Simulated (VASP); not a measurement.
# MgO: convergence, change of the density on joining parts

MgO, Fm-3m (no. 225), 2 atoms in the cell. PBE, change of the density when parts are joined; PAW potentials Mg, O (PBE set). VASP 6.6.1.

Wanted: electrons moved within 0.01 per cell; change half way within 0.002 e/Å³.

Parts: the Mg atoms and the rest.

The series start from Cutoff ENCUT (eV): 500; k mesh: 8 × 8 × 8; PREC: Accurate. Each series keeps the choices made before it, and each single choice may use up half of a tolerance. Times cover all steps of a run.

## Cutoff ENCUT (eV)

| Cutoff ENCUT (eV) | Electrons moved (per cell) | Change half way, largest deviation (e/Å³) | Time (s) |
|---|---|---|---|
| 250 | 0.498 | 0.0080 | 5.8 |
| 300 | 0.494 | 0.0020 | 8.0 |
| 350 | 0.495 | 0.0009 | 7.6 |
| 400 | 0.495 | 0.0013 | 9.1 |
| 500 | 0.495 | 0.0006 | 10 |
| 600 | 0.495 | 0.0003 | 10 |
| 750 (reference) | 0.496 | 0.0000 | 18 |

Chosen: 500, the loosest value from which every tighter one stays within half of the tolerance.

## k mesh

| k mesh | Electrons moved (per cell) | Change half way, largest deviation (e/Å³) | Time (s) |
|---|---|---|---|
| 4 × 4 × 4 | 0.501 | 0.0006 | 8.0 |
| 5 × 5 × 5 | 0.498 | 0.0001 | 7.9 |
| 6 × 6 × 6 | 0.486 | 0.0007 | 8.4 |
| 8 × 8 × 8 | 0.495 | 0.0001 | 10 |
| 10 × 10 × 10 | 0.498 | 0.0003 | 14 |
| 12 × 12 × 12 (reference) | 0.494 | 0.0000 | 21 |

Chosen: 8 × 8 × 8.

## PREC

| PREC | Electrons moved (per cell) | Change half way, largest deviation (e/Å³) | Time (s) |
|---|---|---|---|
| Accurate | 0.495 | 0.0000 | 10 |
| Normal | 0.495 | 0.0000 | 8.5 |
| Single | 0.495 | 0.0000 | 8.9 |

Chosen: Accurate; no other choice that stays within half of the tolerance saves 30 % of the time.

## All choices together

| Input | Electrons moved (per cell) | Change half way, largest deviation (e/Å³) | Time (s) |
|---|---|---|---|
| program defaults but ENCUT = 400, k points 0.5 per Å apart (naive) | 0.486 | 0.0018 | 3.3 |
| chosen settings | 0.495 | 0.0007 | 10 |
| reference settings throughout | 0.495 | 0.0000 | 38 |

The tolerance is met.

Values of the reference run: Change half way: 0.04705, -0.05144, -0.05144 e/Å³.

## The input

INCAR.step1:
```
SYSTEM = MgO
  PREC = Accurate
  ENCUT = 500
  EDIFF = 1E-6
  ISMEAR = 0
  SIGMA = 0.02
  LASPH = .TRUE.
  LREAL = .FALSE.
  ALGO = Normal
  NELM = 120
  LWAVE = .FALSE.
  LCHARG = .TRUE.
  NBANDS = 11
  KPAR = 2
  GGA = PE
```

INCAR.step2, as INCAR.step1 but for:
```
- SIGMA = 0.02
- NBANDS = 11
+ SIGMA = 0.05
```

KPOINTS:
```
Automatic mesh
0
Gamma
  8 8 8
  0 0 0
```

POSCAR.step1:
```
MgO
1.0
    0.0000000000      2.0970013927      2.0970013927
    2.0970013927      0.0000000000      2.0970013927
    2.0970013927      2.0970013927      0.0000000000
Mg O
1 1
Direct
    0.0000000000      0.0000000000      0.0000000000
    0.5000000000      0.5000000000      0.5000000000
```

POSCAR.step2:
```
Mg
1.0
    0.0000000000      2.0970013927      2.0970013927
    2.0970013927      0.0000000000      2.0970013927
    2.0970013927      2.0970013927      0.0000000000
Mg
1
Direct
    0.0000000000      0.0000000000      0.0000000000
```

POSCAR.step3:
```
O
1.0
    0.0000000000      2.0970013927      2.0970013927
    2.0970013927      0.0000000000      2.0970013927
    2.0970013927      2.0970013927      0.0000000000
O
1
Direct
    0.5000000000      0.5000000000      0.5000000000
```

Commands (each step's output is kept before the next begins):
```
cat potpaw_PBE.64/Mg/POTCAR potpaw_PBE.64/O/POTCAR > POTCAR
cp INCAR.step1 INCAR
cp POSCAR.step1 POSCAR
mpirun -np 2 vasp_std > vasp.out
cat potpaw_PBE.64/Mg/POTCAR > POTCAR
rm WAVECAR CHGCAR CHG
cp INCAR.step2 INCAR
cp POSCAR.step2 POSCAR
mpirun -np 2 vasp_std > vasp.out
cat potpaw_PBE.64/O/POTCAR > POTCAR
rm WAVECAR CHGCAR CHG
cp POSCAR.step3 POSCAR
mpirun -np 2 vasp_std > vasp.out
```

The naive input happens to agree within the tolerance here, in 3.3 s.

Limits: the parts are computed at the places that they have in the crystal, without relaxing.

The chosen input took VASP 6.6.1 10 s on 2 cores (Intel Xeon Platinum 8175M @ 2.50GHz (Skylake/Cascade Lake)), a shared host.

## An input that fails: ENCUT = 300 for the parts alone (steps 2 and 3), whose density grids then differ from the whole's

It ends without the result that was asked for.

Changes against the starting input:
```
(steps 2 and 3)
- ENCUT = 500
+ ENCUT = 300
```
